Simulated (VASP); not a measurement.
# H₂Te: molecular dynamics at constant energy

H₂Te, molecule in box, 3 atoms in the cell. PBE, molecular dynamics; PAW potentials Te, H (PBE set).

Ensemble: NVE; Starting temperature (K): 1000; Hydrogen mass (amu): natural.

## Input

INCAR:
```
GGA = PE
PREC = Normal
ENCUT = 250
EDIFF = 1E-6
NELMIN = 4
NELM = 60
ALGO = Normal
LREAL = Auto
LASPH = T
ISMEAR = 0
SIGMA = 0.05
ISYM = 0
LWAVE = F
LCHARG = F
IBRION = 0
NSW = 160
POTIM = 0.25
TEBEG = 1000
MDALGO = 1
ANDERSEN_PROB = 0.0
ISIF = 0
RANDOM_SEED = 963927 0 0
NCORE = 4
```

KPOINTS:
```
k-points
0
Gamma
  1 1 1
```

POSCAR:
```
TeH2
1.0
   11.0000000000      0.0000000000      0.0000000000
    0.0000000000     11.0000000000      0.0000000000
    0.0000000000      0.0000000000     10.0000000000
Te H
1 2
Direct
    0.5657545500      0.4415863600      0.5429100000
    0.5360000000      0.5891500000      0.5436200000
    0.4366090900      0.4146681800      0.4631800000
```

Commands:
```
cat potpaw_PBE.64/Te/POTCAR potpaw_PBE.64/H/POTCAR > POTCAR
mpirun -np 4 vasp_gam > vasp.out
```

## Result

- Spread of the conserved energy (meV/atom): 0.23
- Rise of the mean potential energy above the start (meV/atom): 39.3
- Mean temperature (K): 531
- Electronic steps per ionic step after the first: 4.2

Course of the run:

| Time (fs) | Temperature (K) | Potential energy less the first (meV/atom) | Conserved energy less the first (meV/atom) |
|---|---|---|---|
| 0 | 985 | 0.0 | 0.00 |
| 3 | 65 | 79.5 | 0.21 |
| 6 | 968 | 1.5 | 0.00 |
| 9 | 412 | 49.6 | 0.19 |
| 12 | 131 | 73.8 | 0.22 |
| 16 | 922 | 5.5 | 0.07 |
| 18 | 377 | 52.5 | 0.11 |
| 22 | 717 | 23.2 | 0.02 |
| 25 | 702 | 24.5 | 0.13 |
| 28 | 45 | 81.2 | 0.22 |
| 31 | 661 | 28.1 | 0.14 |
| 34 | 768 | 18.7 | 0.01 |
| 37 | 232 | 65.1 | 0.16 |
| 40 | 983 | 0.3 | 0.05 |

The mean temperature lies below the starting 1000 K, since the atoms start on their sites and part of their kinetic energy turns into potential energy.

REPORT:
```
MDALGO =   1
         ANDERSEN_PROB =  0.00000000
               SCALING =       0
                 CNEXP =     9.000   14.000
           RANDOM_SEED =            963927                0                0

   original number of atomic DOF:          6
   number of independent constraints:      0
   number of active DOF:                   6

========================================
         MD step No.       1
========================================

  Atomic velocities initialized by STEP_tb

  >Energies
                    E_tot             E_pot             E_kin               EPS                ES
   e_b>   -0.88050073E+01   -0.90597346E+01    0.25472723E+00    0.00000000E+00    0.00000000E+00

  >Temperature
               T_sim     T_inst
   tmprt>   1000.000    985.323

  >Thermostat, num. of collisions:                0

           RANDOM_SEED =            963927               36                0

[... steps left out ...]

========================================
         MD step No.     160
========================================

  >Energies
                    E_tot             E_pot             E_kin               EPS                ES
   e_b>   -0.88048592E+01   -0.90588726E+01    0.25401343E+00    0.00000000E+00    0.00000000E+00

  >Temperature
               T_sim     T_inst
   tmprt>   1000.000    982.562

  >Thermostat, num. of collisions:                0

           RANDOM_SEED =            963927             2898                0
```

OSZICAR:
```
N       E                     dE             d eps       ncg     rms          rms(c)
DAV:   1     0.436299685962E+02    0.43630E+02   -0.13560E+03    16   0.295E+02
DAV:   2    -0.266445478242E+00   -0.43896E+02   -0.43882E+02    24   0.574E+01
DAV:   3    -0.909109611497E+01   -0.88247E+01   -0.88247E+01    16   0.455E+01
DAV:   4    -0.936891201972E+01   -0.27782E+00   -0.27782E+00    16   0.108E+01
DAV:   5    -0.937520610711E+01   -0.62941E-02   -0.62941E-02    32   0.189E+00    0.938E+00
DAV:   6    -0.915923295376E+01    0.21597E+00   -0.20826E-01    32   0.240E+00    0.457E+00
DAV:   7    -0.905921113622E+01    0.10002E+00   -0.23310E-01    32   0.274E+00    0.942E-01
DAV:   8    -0.905151677226E+01    0.76944E-02   -0.17130E-02    32   0.815E-01    0.548E-01
DAV:   9    -0.905187458293E+01   -0.35781E-03   -0.66926E-04    32   0.144E-01    0.199E-01
DAV:  10    -0.905305615684E+01   -0.11816E-02   -0.18826E-03    24   0.234E-01    0.125E-01
DAV:  11    -0.905505054692E+01   -0.19944E-02   -0.47137E-04    16   0.128E-01    0.421E-02
DAV:  12    -0.905711237628E+01   -0.20618E-02   -0.71044E-04    24   0.118E-01    0.103E-01
[... left out ...]
    155 T=   905. E= -.88050067E+01 F= -.90390880E+01 E0= -.90390880E+01  EK= 0.23408E+00 SP= 0.00E+00 SK= 0.00E+00
    159 T=  1004. E= -.88049110E+01 F= -.90645253E+01 E0= -.90645253E+01  EK= 0.25961E+00 SP= 0.00E+00 SK= 0.00E+00
[... last step whole ...]
       N       E                     dE             d eps       ncg     rms          rms(c)
DAV:   1    -0.905886796552E+01    0.56572E-02   -0.63222E-03    24   0.360E-01    0.605E-03
DAV:   2    -0.905887241489E+01   -0.44494E-05   -0.39846E-05    32   0.343E-02    0.215E-03
DAV:   3    -0.905887254327E+01   -0.12839E-06   -0.20915E-08    32   0.874E-04    0.183E-03
DAV:   4    -0.905887259593E+01   -0.52659E-07   -0.27676E-09    32   0.308E-04
    160 T=   983. E= -.88048592E+01 F= -.90588726E+01 E0= -.90588726E+01  EK= 0.25401E+00 SP= 0.00E+00 SK= 0.00E+00
```

Limits: 40 fs of 3 atoms are too short for converged averages; so short a run can't show a slow drift of the energy.

VASP 6.6.1 took 274 s on 4 cores (Intel Xeon Platinum 8488C (Sapphire Rapids)), a shared host.
